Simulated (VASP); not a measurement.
A run of VASP 6.6.1:

Contents of INCAR:

```
  ALGO = Normal
  EDIFF = 1E-7
  ENCUT = 450
  ISIF = 2
  ISMEAR = 0
  LASPH = T
  LCHARG = T
  LELF = T
  LMIXTAU = T
  LREAL = F
  LVHAR = T
  LWAVE = F
  METAGGA = R2SCAN
  NBANDS = 160
  NELM = 100
  PREC = Accurate
  SIGMA = 0.02
```

KPOINTS

```
k-points
0
Gamma
  1 1 2
```

File POSCAR:

```
Si8HO16
1.0
    9.9640000000      0.0000000000      0.0000000000
    0.0000000000      9.9640000000      0.0000000000
    0.0000000000      0.0000000000      6.9630000000
Si O H
16 32 2
Direct
    0.1506395200      0.1506395200      0.0000000000
    0.0974646900      0.3987570900      0.2640236700
    0.3527322600      0.3527322600      0.5000000000
    0.3987570900      0.0974646900      0.7359763300
    0.1464893500      0.6403929100      0.9962370800
    0.0944306000      0.8908652200      0.2390843400
    0.3422302600      0.8391275300      0.4956481500
    0.4025021700      0.5948549500      0.7580892000
    0.6403929100      0.1464893500      0.0037629200
    0.5948549500      0.4025021700      0.2419108000
    0.8391275300      0.3422302600      0.5043518500
    0.8908652200      0.0944306000      0.7609156600
    0.6561097000      0.6561097000      0.0000000000
    0.5955967400      0.9005644700      0.2558786800
    0.8484063400      0.8484063400      0.5000000000
    0.9005644700      0.5955967400      0.7441213200
    0.1287337500      0.0421453200      0.1696319400
    0.1957050700      0.3798273300      0.4487402100
    0.3929239100      0.4392111100      0.6897039500
    0.3001828800      0.1375242500      0.9119246200
    0.3798273300      0.1957050700      0.5512597900
    0.4392111100      0.3929239100      0.3102960500
    0.1375242500      0.3001828800      0.0880753800
    0.0421453200      0.1287337500      0.8303680600
    0.1080272300      0.5514782000      0.1840836800
    0.1888087100      0.8493861700      0.4195847900
    0.3691822200      0.9440088500      0.6701061500
    0.3041032900      0.6205297500      0.9412935800
    0.3632761600      0.6879190100      0.5755260600
    0.4418169200      0.8667509400      0.3154064800
    0.1183202500      0.7959686700      0.0526693000
    0.0575679600      0.6025790300      0.8076677700
    0.6025790300      0.0575679600      0.1923322300
    0.6879190100      0.3632761600      0.4244739400
    0.8667509400      0.4418169200      0.6845935200
    0.7959686700      0.1183202500      0.9473307000
    0.8493861700      0.1888087100      0.5804152100
    0.9440088500      0.3691822200      0.3298938500
    0.6205297500      0.3041032900      0.0587064200
    0.5514782000      0.1080272300      0.8159163200
    0.6260982400      0.5562391700      0.1791672500
    0.6921367100      0.8720022700      0.4401481500
    0.8841265000      0.9396707800      0.6872777900
    0.8100544500      0.6379962700      0.9285106600
    0.8720022700      0.6921367100      0.5598518500
    0.9396707800      0.8841265000      0.3127222100
    0.6379962700      0.8100544500      0.0714893400
    0.5562391700      0.6260982400      0.8208327500
    0.1203357600      0.1241990600      0.5501134500
    0.1241990600      0.1203357600      0.4498865500
```

Potentials or basis: VASP PAW PBE potentials, release 64 (Si, O, H).

Run with:

```console
$ cat potpaw_PBE.64/Si/POTCAR potpaw_PBE.64/O/POTCAR potpaw_PBE.64/H/POTCAR > POTCAR
$ mpirun -np 1 vasp_std > vasp.out
```

Hardware: 1 thread of Intel(R) Xeon(R) 6975P-C (Granite Rapids), on a shared host.

Task: Estimate the wall time of this run.

Result: It took 12 min on 1 thread of Intel(R) Xeon(R) 6975P-C (Granite Rapids) (shared host), peak memory 0.64 GiB. Counts: scf iterations 27, k points 2.
